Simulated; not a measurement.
input.yaml

```yaml
crystal:
  lattice:
    - [0.0, 2.4569516026, 2.4569516026]
    - [2.4569516026, 0.0, 2.4569516026]
    - [2.4569516026, 2.4569516026, 0.0]
  atoms:
    - { symbol: Yb, position: [0.0, 0.0, 0.0] }
hamiltonian:
  xc: lda
  pseudopotentials:
    kind: paw
    paw:
      Yb: "pseudopotentials/Yb.paw"
basis:
  ecutwfc: 420
  fft_grid_basis: typed
kpoints:
  mp_grid: { grid: [11, 11, 11], shift: [0, 0, 0] }
magnetization:
  spin_polarized: false
scf:
  occupations: { method: cold, width: 0.2 }
  lower_state_search: "off"
output:
  stress: true
```

Terminal output

```
Warning: the record states the generating functional pbe (its physics header spells it `PBE`), which answers neither for hamiltonian.xc's functional nor for the lda family's — results may be inconsistent (PPs are generated against a specific XC)
Engine: dft, aarch64-unknown-linux-gnu
Pseudopotentials: kind: paw
Pseudopotential: Yb, paw, valence charge 24, recommended cutoff 420 eV (normal) 
Functional definition: SPW92
  exchange = slater_x
  correlation = pw_c
Crystal: 1 atoms, lattice volume = 29.663 Å³
Basis set: ecut = 420 eV, 561 PW (Γ)
Bands: 16, of which v1, the nominal top of the filled ones, is band 12 counted from 1 (11 counted from 0)
Symmetry: 48 space group operations
Space group: Fm-3m (ITA 225), of the structure as read, at distance tolerance 3.1e-5 Å
k-points: 56 of 1331
Non-local potential: Yb, projectors of the file, l = 0: 3, l = 1: 2, l = 2: 2, l = 3: 3
PAW form: soft (Blöchl's): semilocal exchange-correlation on the pseudo side does not see the compensation charge
PAW frozen core: Yb, regenerated for the run's functional, and the local potential with it (the file was generated under x = pbe(κ = 0.804, μ = 0.2195149727645171), c = pbe(β = 0.06672455060314922))
PAW one-centre angular grid: Yb, 590 points (default); XC on 64 Gauss nodes
Initial density: superposition of atomic densities (chi_scale 0.1, normalization cell)
Initial wavefunctions: pseudopotential atomic-orbital guess
Functional: x = slater, c = lda
SCF iter   1: F=—  HF=-13560.532261 eV  |F-HF|=—  |Δ(HF+E_count)|=         —  Δρ=1.34e-2  dr2=3.79e-2  ethr=3.10e-3  ⟨swp⟩=4.9  Hψ=4545  notcnv=0
SCF iter   2: F=—  HF=-13560.530368 eV  |F-HF|=—  |Δ(HF+E_count)|=   1.89e-3  S|Δr|=    0.00e0  Δρ=5.61e-3  dr2=6.93e-3  ethr=1.58e-4  ⟨swp⟩=2.2  Hψ=2034  notcnv=0
SCF iter   3: F=—  HF=-13560.533853 eV  |F-HF|=—  |Δ(HF+E_count)|=   3.49e-3  S|Δr|=    0.00e0  Δρ=2.45e-3  dr2=1.58e-3  ethr=2.89e-5  ⟨swp⟩=2.0  Hψ=1303  notcnv=0
SCF iter   4: F=—  HF=-13560.534061 eV  |F-HF|=—  |Δ(HF+E_count)|=   2.08e-4  S|Δr|=    0.00e0  Δρ=1.61e-3  dr2=5.40e-4  ethr=6.60e-6  ⟨swp⟩=2.0  Hψ=1257  notcnv=0
SCF iter   5: F=—  HF=-13560.533689 eV  |F-HF|=—  |Δ(HF+E_count)|=   3.72e-4  S|Δr|=    0.00e0  Δρ=3.59e-4  dr2=4.18e-5  ethr=2.25e-6  ⟨swp⟩=2.0  Hψ=1328  notcnv=0
SCF iter   6: F=—  HF=-13560.533789 eV  |F-HF|=—  |Δ(HF+E_count)|=   1.00e-4  S|Δr|=    0.00e0  Δρ=2.91e-4  dr2=3.21e-5  ethr=1.74e-7  ⟨swp⟩=3.0  Hψ=1562  notcnv=0
SCF iter   7: F=—  HF=-13560.533784 eV  |F-HF|=—  |Δ(HF+E_count)|=   4.83e-6  S|Δr|=    0.00e0  Δρ=5.65e-5  dr2=1.53e-6  ethr=1.34e-7  ⟨swp⟩=2.4  Hψ=1344  notcnv=0
SCF iter   8: F=-13560.533784 eV  HF=-13560.533784 eV  |F-HF|=3.40e-10  |Δ(HF+E_count)|=   3.41e-7  S|Δr|=    0.00e0  Δρ=1.56e-5  dr2=5.53e-8  ethr=4.17e-10  ⟨swp⟩=4.9  Hψ=4540  notcnv=0
SCF 1 converged in 8 iterations: F = -13560.533784 eV  dr2 = 5.53e-8
SCF converged after 8 iterations
Stability not checked: this state was not tested for a lower state beside it, because cold or Methfessel-Paxton smearing, or corrected tetrahedra, fill the levels in a way that the test cannot read (fill_not_monotonic; see scf.lower_state_search)
Free energy (F): -13560.533784 eV
Harris-Foulkes:  -13560.533784 eV  (|F-HF|=3.40e-10)
Internal energy: -13560.805540 eV  (E = F + TS)
E sigma→0 (E₀):  -13560.624369 eV
Entropy (-TS):   0.271756 eV (271.756 meV/atom)
Fermi energy:    12.774875 eV
--- Per-component energies (eV) ---
  E_band       = 55.366062
  E_kinetic    = 358.380197
  E_local      = -5886.533136  (includes V_loc(G=0)·N_el)
  E_nonlocal   = 557.369024
  E_hartree    = 2559.470791
  E_xc         = -162.865342
  E_vxc        = -204.223776  (∫ρ·V_xc dr)
  E_paw        = -7119.407828  (= ΣΔE_a)
  E_vpaw       = 111.428281  (= ΣTr[D̂ρ^β])
  E_aug_tail   = 0.000002  (compensation charges beyond the density's cutoff)
  E_ewald      = -3869.403013
  E_core_change = 2.183765  (= ΣΔE_core)
  E_smearing   = 0.271756  (= −TS)
  E_closure    = 0.000000  (closes the sum)
  Σ components = -13560.533784   (vs F -13560.533784, Δ=0.00e0)
--- Stress (GPa, compression-positive) ---
       -0.979726      -0.000000      -0.000000
       -0.000000      -0.979726      -0.000000
        0.000000      -0.000000      -0.979726
  P = ⅓ Tr σ = -0.9797 GPa (-9.797 kbar)
```

Command:

```sh
dft run input.yaml --threads 2 --pin off --max-ram 5120MiB --backend cpu --events-out ev --progress --plain --runs-dir out
```

On 2 threads of Arm Neoverse V2 (shared host) this took about 0.81 s of wall time and 1.4 s of CPU time, with 0.26 GiB at the peak.
